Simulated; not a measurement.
# Ti2CN: the cost of one run

Computed with an electronic-structure code through its Python package. Level of theory: DFT PBEsol, plane waves, PAW.

## 1. The system

It takes space group R-3m (No. 166, trigonal). Conventional cell: a = 3.027 Å, b = 3.027 Å, c = 14.867 Å, α = 90.00°, β = 90.00°, γ = 120.00°. Around Ti (site symmetry 3m) lie 3 C at 2.14 Å and 3 N at 2.15 Å. Around C (site symmetry -3m) lie 6 Ti at 2.14 Å. Around N (site symmetry -3m) lie 6 Ti at 2.15 Å.

No structure file is read: the coordinates are typed or built in the script.

## 2. The script

Input file drho_ti2cn.py:

```python
'''Density of Ti2CN less that of its sublattices.'''

from dataclasses import dataclass

import dft as az
import numpy as np


@dataclass(frozen=True)
class RunConfig:
    xc: str = 'pbesol'
    sigma: float = 0.1
    cutoff_ev: int = 460
    kgrid: tuple[int, ...] = (9, 9, 9)


opts = RunConfig()

vectors0 = np.array([
    [1.513624, 0.873891, 4.955528],
    [-1.513624, 0.873891, 4.955528],
    [0.0, -1.747782, 4.955528],
])
sites = [
    ('Ti', [0.749233, 0.749233, 0.749233]),
    ('Ti', [0.250767, 0.250767, 0.250767]),
    ('C', [0.0, 0.0, 0.0]),
    ('N', [0.5, 0.5, 0.5]),
]


def on_lattice(cell):
    crystal = az.Crystal(lattice=az.Lattice.of(cell))
    for symbol, position in sites:
        crystal = crystal.atom(symbol, position)
    return crystal

# same cell, cutoff and mesh for the crystal and its parts
def solve(crystal):
    return (
        crystal.calculation()
        .functional(opts.xc)
        .occupations(az.OccupationsMethod.FERMI_DIRAC, width=opts.sigma)
        .basis(opts.cutoff_ev, grid_basis='typed')
        .kpoints(*opts.kgrid)  # the mesh must be finer for metals
        .density()
        .run(threads=1)
    )


whole = solve(on_lattice(vectors0))
difference = whole.density().channels[0].density_e_per_ang3.copy()
binding = whole.report['free_energy_ev']
for element in ['Ti', 'C', 'N']:
    part = az.Crystal(lattice=az.Lattice.of(vectors0))
    for symbol, position in sites:
        if symbol == element:
            part = part.atom(symbol, position)
    alone = solve(part)
    difference -= alone.density().channels[0].density_e_per_ang3
    binding -= alone.report['free_energy_ev']
    print(f'{element} sublattice: {alone.report["n_electrons"]:g} electrons, {alone.report["n_iterations"]} iterations')

voxel = abs(np.linalg.det(vectors0)) / difference.size
print(f'energy of the crystal less its unpolarised sublattices: {binding / len(sites):.4f} eV/atom')
print(f'net charge of the difference {difference.sum() * voxel:.5f} e, charge rearranged {0.5 * np.abs(difference).sum() * voxel:.3f} e')
print(f'extremes {difference.min():.4f} and {difference.max():.4f} e/A^3')
for (symbol, position) in sites:
    index = tuple(int(round(p * n)) % n for p, n in zip(position, difference.shape))
    print(f'  change of the pseudo-density at the grid point nearest {symbol}: {difference[index]:+.4f} e/A^3')
```

## 3. The run

Run with:

```bash
$ python drho_ti2cn.py
```

Q: Estimate wall time and peak memory on 1 thread of Arm Neoverse V1, shared host.

About 9.7 s, with a peak of 0.44 GiB.
